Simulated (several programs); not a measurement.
**Many methods on one cell: WOTe (Janus 2H monolayer)**

A free-standing Janus 2H monolayer of WOTe, relaxed with r2SCAN in the unnamed code, was computed with several methods. The sheet's in-plane cell has a = 3.173 Å, b = 3.173 Å (γ = 120.0°), and its outermost atoms lie 3.02 Å apart along the normal. Around W lie 3 O at 2.12 Å and 3 Te at 2.68 Å; around O lie 3 W at 2.12 Å; around Te lie 3 W at 2.68 Å and 6 Te at 3.17 Å. Note: simulated data, non-magnetic, for a generated structure that need not be the stable one.

```xyz
3
Lattice="3.1730 0.0000 0.0000 -1.5865 2.7479 0.0000 0.0000 0.0000 30.6455" Properties=species:S:1:pos:R:3 pbc="T T F"
W     0.0000    1.8319    9.2975
O     1.5865    0.9160   10.3615
Te    1.5865    0.9160    7.3410
```
Periodic in the plane only; c spans the vacuum.

Gaps and times are for a single point on this cell. Times are rough, from shared hosts (Arm Neoverse N1; Arm Neoverse V2), and each method has its own mesh and cell size. A dagger marks a closed or tiny gap in a crystal that DFT finds insulating: a failure of the method or a wrong SCF state. PM6 (MOPAC), PM7 (MOPAC), GFN1-xTB (tblite), GFN2-xTB (tblite) treat a cluster of cells at its zone centre, which samples few k points: where these miss a band edge, the gap comes out too large for that reason alone. Gaps from k meshes are read at a limited set of points (mesh, symmetry points, PBE's band edges), so each method's own least gap may be somewhat smaller. xTB and the PM methods were fitted mostly to molecules, and can miss a solid's gap by electronvolts. Minimal bases can be far off for gaps. Times of the plane-wave rungs are withheld (a dash), since they come from other jobs, hosts and meshes; the meshes of hybrids and Hartree-Fock don't converge their gaps to the digits shown. GLLB-SC's gap includes the derivative discontinuity. d marks a direct gap, i an indirect one (no mark: not told apart), a dash a value that wasn't computed or didn't pass its checks.

```csv
method,kind,gap (eV),atoms computed,processor time
GFN1-xTB (tblite),tight binding,0.74,cluster,–
GFN2-xTB (tblite),tight binding,0.20†,cluster,–
"light PBE (260 eV, its own mesh)",light plane-wave,0.73 i,3,7.7 s
PM6 (MOPAC),semi-empirical,3.72,cluster,–
PM7 (MOPAC),semi-empirical,4.45,cluster,–
LDA,semilocal,0.70 i,3,–
PBE/single zeta (GPAW),small basis,0.29 i,3,–
PBE,semilocal,0.73 i,3,–
r2SCAN,semilocal,0.86 i,3,–
GLLB-SC (GPAW),model potential,1.20,3,–
PBE+SOC,semilocal,0.59 i,3,–
LC-ωPBE,hybrid,5.52 i,3,–
HSE06,hybrid,1.28 i,3,–
PBE0,hybrid,1.97 i,3,–
Hartree-Fock,exact exchange,5.43 d,3,–
HSE06+SOC,hybrid,1.10 i,3,–
```

Against HSE06 (1.28 eV) and with closed or daggered gaps left aside, the nearest gap at the points sampled is that of GLLB-SC (GPAW) (-0.08 eV) and the farthest that of LC-ωPBE (+4.24 eV). HSE06 is only a yardstick of convenience, and nearness to it can be luck.

Only the rows marked +SOC include spin-orbit coupling.
